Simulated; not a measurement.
Single point on CoO3

Cell: artificial CoO3 in the ReO3 structure, strained and with atoms displaced.

PBE on all-electron LAPW: scalar relativity, no spin–orbit coupling, point nucleus. Occupations are Fermi–Dirac at 0.15 eV on a coarse k-mesh, 2×2×2 (shift 0.5, 0.5, 0.5 mesh steps); the results hold for that mesh. For a metal, stress, forces and moments on so few k-points can be far from the converged ones. No spin polarisation. So it leaves out the moments that atoms of Co often carry. Atoms are numbered as listed.

```
Co O
1.0
     3.71463    0.09364   -0.07350
     0.09364    3.70410   -0.01888
    -0.07350   -0.01888    3.61732
Co O
1 3
Direct
  0.30026 0.07771 0.63095
  0.79669 0.07049 0.60323
  0.32832 0.62207 0.62101
  0.29387 0.09339 0.08580
```

| atom | Fx (eV/Å) | Fy (eV/Å) | Fz (eV/Å) |
| --- | --- | --- | --- |
| Co1 | 0.011 | -0.608 | 0.104 |
| O2 | -0.020 | 0.733 | -0.876 |
| O3 | 0.273 | -1.426 | -0.954 |
| O4 | -0.264 | 1.301 | 1.727 |

Stress tensor (GPa, compression positive):
```
-6.36 -0.08 -0.22
-0.08  1.19  3.62
-0.22  3.62  6.89
```

- All-electron E − TS, for this scheme: -44055.044 eV
- Pressure: 0.57 GPa
- Largest force: 2.178 eV/Å

Problem. Repeat with PBE (spin-polarised). Collinear spin, started from moments of 3, 0, 0, 0 μB in the order of the atoms; one start, so the state needn't be the lowest.

Solution. Beside PBE without spin, the pressure goes up by 0.74 GPa to 1.31 GPa, and the forces move by 0.582 eV/Å (r.m.s. over the atoms). The free energy goes down by 119.3 meV an atom. The total moment is 2.99 μB. The absolute moment is 3.03 μB.

```
atom  Fx (eV/Å)  Fy (eV/Å)  Fz (eV/Å)
 Co1     -0.049      0.082     -0.608
  O2      0.114      0.519     -0.689
  O3      0.160     -1.664     -0.734
  O4     -0.225      1.062      2.030
```
